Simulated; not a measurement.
**A strain series on SrTe (zincblende): isotropic on every length**

Zincblende SrTe, relaxed with r2SCAN in a PAW code, then strained (isotropic on every length; changes of length per length, axes as in the cell below) with the atoms relaxed again within the symmetry that is left. The symmetry is F-43m (No. 216, cubic); a = 7.450 Å in the conventional setting, 51.68 Å³ an atom. Sr has 4 Te at 3.23 Å; Te has 4 Sr at 3.23 Å. Note: simulated data, non-magnetic, for a generated structure that need not be the stable one.

```
Sr Te
1.0
     0.00000    3.72483    3.72483
     3.72483    0.00000    3.72483
     3.72483    3.72483    0.00000
Sr Te
1 1
Direct
  0.00000 0.00000 0.00000
  0.25000 0.25000 0.25000
```

Gaps are the least over each mesh (PBE 6×6×6, r2SCAN 6×6×6, HSE06 4×4×4 when unstrained) and the special points, which keep their unstrained names; stress is the change from the unstrained cell, compression positive.

```tsv
strain (%)	gap, PBE (eV)	gap, r2SCAN (eV)	gap, HSE06 (eV)	edges, HSE06	mean stress, r2SCAN (GPa)	energy rise, r2SCAN (meV/atom)
-5.3	3.042	3.347	3.849	X	+5.18	109.3
-2.86	2.951	3.411	3.768	X → Γ	+2.37	29.3
0.0	2.766	3.226	3.558	U → Γ	0.00	0.0
+1.7	2.654	3.102	3.430	U → Γ	-1.04	9.3
+4.08	2.491	2.929	3.242	Γ–K (0.67) → Γ	-2.15	49.5
```

Task: Estimate the row for a strain of -1.81 %.

Result:
```tsv
strain (%)	gap, PBE (eV)	gap, r2SCAN (eV)	gap, HSE06 (eV)	edges, HSE06	mean stress, r2SCAN (GPa)	energy rise, r2SCAN (meV/atom)
-1.81	2.883	3.353	3.693	X → Γ	+1.40	11.3
```

With HSE06 the edges change from X (direct) to X → Γ (indirect) between -5.3 and -2.86 %. With HSE06 the edges change from X → Γ (indirect) to U → Γ (indirect) between -1.81 and 0.0 %. With r2SCAN the edges change from X (direct) to X → Γ (indirect) between -2.86 and -1.81 %. With r2SCAN the edges change from X → Γ (indirect) to U → Γ (indirect) between -1.81 and 0.0 %. With PBE the edges change from X (direct) to X → Γ (indirect) between -5.3 and -2.86 %. With PBE the edges change from X → Γ (indirect) to U → Γ (indirect) between 0.0 and +1.7 %.

No spin-orbit coupling is included; it can move band edges with weight on the heavy atoms by tenths of an eV.

Where an edge lies off the special points, it is a point of the mesh or the k point where a search put PBE's edge or least direct gap, reused for the other functionals, whose own edges may lie a little apart.

The meshes of the hybrids are coarse, so their gaps aren't converged to the digits shown.

Run times: 21 timed runs behind this (inputs of 2 atoms) needed 1.1 to 84 s of wall time each (median 7.9 s), on 2 to 4 threads of Arm Neoverse N1 or Arm Neoverse V1 (where recorded). Of these: PBE single point (5 runs), 1.1 to 3.3 s each on 4 threads; r2SCAN single point (6 runs), 2.3 to 8.7 s each on 2 to 4 threads; PBE band structure, 7.9 s on 2 threads; PBE relaxation, 8.6 s on 2 threads; r2SCAN relaxation, 20 s on 2 threads; HSE06 single point (6 runs), 19 to 84 s each on 2 to 4 threads. Launch command of the longest: `dft run input.yaml --threads 2 --pin off --max-ram 2211MiB --backend cpu --events-out ev --progress --plain --runs-dir out`. This isn't a like-for-like benchmark. Some hosts were shared, so the times are rough. The program was a development build.
